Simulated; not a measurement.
Level of theory: DFT PBE, scalar-relativistic, plane waves, PAW. All cells share a 420 eV cutoff and Γ-centred k meshes spaced at most about 0.3 Å⁻¹ (about 0.25 or finer for metals, 2π included). No spin polarisation.

These are static total energies at zero pressure.

Two relaxed structures of Zn₂S:

A.

```xyz
9
Lattice="6.6470 0.0000 0.0000 -3.3235 5.7565 0.0000 0.0000 0.0000 6.3274" Properties=species:S:1:pos:R:3 pbc="T T T"
Zn    1.8262    1.9445    2.1425
Zn    4.0499    0.6093    4.2516
Zn    4.0943    3.2027    0.0333
Zn    0.7708    2.5538    4.1849
Zn   -1.4973    3.8120    2.0758
Zn    0.7264    5.1472    6.2940
S     3.2244    0.0000    2.1091
S    -1.6122    2.7924    4.2182
S     1.7113    2.9641    0.0000
```

B.

```xyz
6
Lattice="3.9255 0.0000 0.0000 -1.9628 3.3996 0.0000 0.0000 0.0000 8.9809" Properties=species:S:1:pos:R:3 pbc="T T T"
Zn    0.0000    2.2664    7.8533
Zn    1.9628    1.1332    1.9580
Zn    1.9628    1.1332    4.5815
Zn    0.0000    0.0000    2.9296
S     0.0000    2.2664    5.4859
S     1.9628    1.1332    8.6247
```

**Question.** Which form is favoured at zero pressure, and by what margin per atom?

**Answer.** B is lower, by 97 meV/atom. A has space group P3_121 (No. 152), 26.9 Å³/atom and a gap of 1.33 eV on its mesh; B has space group P3m1 (No. 156), 20.0 Å³/atom and no gap. Counting S atoms around Zn (those within 1.25 times the shortest such distance or 1.15 times the sum of covalent radii, 1.27 where that leaves under three; a plus sign parts nearer from farther groups; the shortest distance is added where it exceeds 1.18 times the sum of covalent radii; a slash parts the counts of unlike sites), A has Zn 2 and B has Zn 1/3/4/3+3 from 3.4 Å. The denser one is the lower, and pressure would at first widen the difference. In A, Zn has 2 S at 2.38–2.40 Å and 1 Zn at 2.38 Å; S has 4 Zn at 2.38–2.40 Å. In B, Zn on its first site is surrounded by 4 S at 2.37–2.39 Å and 12 Zn at 3.83–3.98 Å; Zn on its second site is surrounded by 1 S at 2.31 Å, 3 Zn at 2.47 Å and 1 Zn at 2.62 Å; S on its first site has 4 Zn at 2.37–2.44 Å; 3 more sites not described. Origin: A, invented; B, invented, then shaken at random and relaxed again. The lowest form computed isn't among them: it has space group C2 (No. 5), 19.8 Å³/atom and lies 80 meV/atom below the best shown.

Kohn–Sham gaps at this level usually fall short of measured ones. Cells relaxed within their symmetry can be saddle points. Some types were kept out of the candidates beforehand, so the set may lack a known form.
